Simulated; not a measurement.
Kick test of a cell of Al5Fe2Co3

The structure comes from a generated guess, relaxed at this level; another structure or a mixture of phases may lie lower.

Level of theory: DFT PBE, scalar-relativistic, plane waves, PAW. Plane waves to 420 eV, a k mesh through Γ of 14×14×4 on the computed 10-atom cell and Gaussian smearing (0.10 eV); collinear spin from starting moments 0.0 0.0 0.0 0.0 0.0 0.7 0.7 0.0 0.0 0.0 μB.

The cell below (10 atoms, space group P4/mmm (No. 123)) is relaxed within its symmetry.

```cif
data_structure
_symmetry_space_group_name_H-M 'P 1'
_symmetry_Int_Tables_number 1
_cell_length_a 2.8586
_cell_length_b 2.8586
_cell_length_c 14.3102
_cell_angle_alpha 90.000
_cell_angle_beta 90.000
_cell_angle_gamma 90.000
_cell_volume 116.94
loop_
_atom_site_label
_atom_site_type_symbol
_atom_site_fract_x
_atom_site_fract_y
_atom_site_fract_z
_atom_site_occupancy
Al1 Al 0.00000 0.00000 0.89997 1
Al2 Al 0.00000 0.00000 0.10003 1
Al3 Al 0.00000 0.00000 0.30040 1
Al4 Al 0.00000 0.00000 0.50000 1
Al5 Al 0.00000 0.00000 0.69960 1
Fe1 Fe 0.50000 0.50000 0.39984 1
Fe2 Fe 0.50000 0.50000 0.60016 1
Co1 Co 0.50000 0.50000 0.00000 1
Co2 Co 0.50000 0.50000 0.19844 1
Co3 Co 0.50000 0.50000 0.80156 1
```

For the test it was strained at random (σ = 1.5 % a component), the atoms were moved at random (σ = 0.10 Å), and all was relaxed again on a coarse 8×8×2 mesh (in the run’s order of axes) with 0.20 eV smearing, with no symmetry imposed.

The magnetic state reached may not be the lowest.

Q: Does it come back?

A: It returns, within 1 meV/atom of the unmoved cell on that mesh and with the same symmetry when read at 0.1 Å. No instability shows in this cell; modes of other wave vectors, which need another repeat, aren't tested.

Wall time of the runs with 10 atoms in the input, where recorded: PBE single point, 18 s; PBE cell relaxation (2 runs), 2.8 to 5.3 min each. They ran on 4 threads of Arm Neoverse V2. Launch command: `dft run input.yaml --threads 4 --pin off --max-ram 8192MiB --backend cpu --events-out ev --progress --plain --runs-dir out`. The times give a sense of scale, and aren't a controlled comparison. The hosts were shared with other jobs. The program was a development build.
